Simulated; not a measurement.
## What strain does to CaF₂ (fluorite)

CaF₂ (fluorite), relaxed with r2SCAN. It is cubic, Fm-3m (No. 225); a = 5.439 Å in the conventional setting, 13.41 Å³ an atom. Around Ca lie 8 F at 2.36 Å; around F lie 4 Ca at 2.36 Å.

The axes x, y and z are those of this cell:
```yaml
crystal:
  lattice:
    - [0.00000, 2.71959, 2.71959]
    - [2.71959, 0.00000, 2.71959]
    - [2.71959, 2.71959, 0.00000]
  atoms:
    - { symbol: Ca, position: [0.00000, 0.00000, 0.00000] }
    - { symbol: F, position: [0.25000, 0.25000, 0.25000] }
    - { symbol: F, position: [0.75000, 0.75000, 0.75000] }
```

Unstrained: PBE gives an indirect gap of 7.376 eV, from X to Γ; the least direct gap is 7.633 eV at Γ. r2SCAN gives an indirect gap of 8.032 eV, from X to Γ; the least direct gap is 8.293 eV at Γ. With HSE06 the valence top lies at X and the conduction bottom at Γ, 9.449 eV higher; the smallest vertical gap, at Γ, is 9.719 eV. Meshes: PBE 8×8×8, r2SCAN 8×8×8, HSE06 6×6×6. Strains are changes of length per length, and xy shears are angles. After each strain the atoms were relaxed again with r2SCAN within the symmetry that the strain leaves, so tilts or polar shifts that break it weren't tested; points keep the names that they have in the unstrained zone. Spin-unpolarised throughout; all numbers are computed.

Changes of the least gap in eV (an overlap counts as a negative gap):
```
                                                                    strain  volume change (%)  space group     PBE  r2SCAN   HSE06  energy rise, r2SCAN (meV/atom)
                                                  uniaxial -5.29 % along x               -5.3       I4/mmm  +0.029  +0.022  +0.056                            21.8
epitaxial +3.89 % in the plane normal to [111], free normal strain -3.40 %               +4.3         R-3m  -0.246  -0.240  -0.260                            16.1
                              xy shear, engineering strain (angle) -3.98 %                0.0         Immm  +0.002  +0.003  +0.002                             2.3
```

Uniaxial -5.29 % along x, other directions held. HSE06: the gap goes from 9.449 to 9.505 eV (+0.056 eV). Stress change with r2SCAN, compression positive: xx +10.27, yy +3.14, zz +3.14 GPa.

Epitaxial +3.89 % in the plane normal to [111], free normal strain -3.40 %. HSE06: the gap goes from 9.449 to 9.189 eV (-0.260 eV). Stress change with r2SCAN, compression positive: xx -3.18, yy -3.18, zz -3.18, xy +1.57, xz +1.57, yz +1.57 GPa.

Xy shear, engineering strain (angle) -3.98 %. HSE06: the gap goes from 9.449 to 9.451 eV (+0.002 eV). Stress change with r2SCAN, compression positive: xx +0.08, yy +0.08, zz +0.10, xy +1.41 GPa.

The meshes of the hybrids are coarse, so their gaps aren't converged to the digits shown.

Wall-clock times with 3 atoms in the input: PBE single point (4 runs), 0.79 to 1.2 s each on 2 to 4 threads; r2SCAN single point (4 runs), 1.6 to 2.5 s each on 2 to 4 threads; HSE06 single point (4 runs), 13 to 27 s each on 2 to 4 threads, plus one NVIDIA H100 GPU for one of the runs. They ran on 2 to 4 threads of AMD EPYC 7R13 (Zen 3), where recorded, plus one NVIDIA H100 GPU for one of the runs. Each time covers all that its run computed. Some hosts were shared, and the program was a development build.
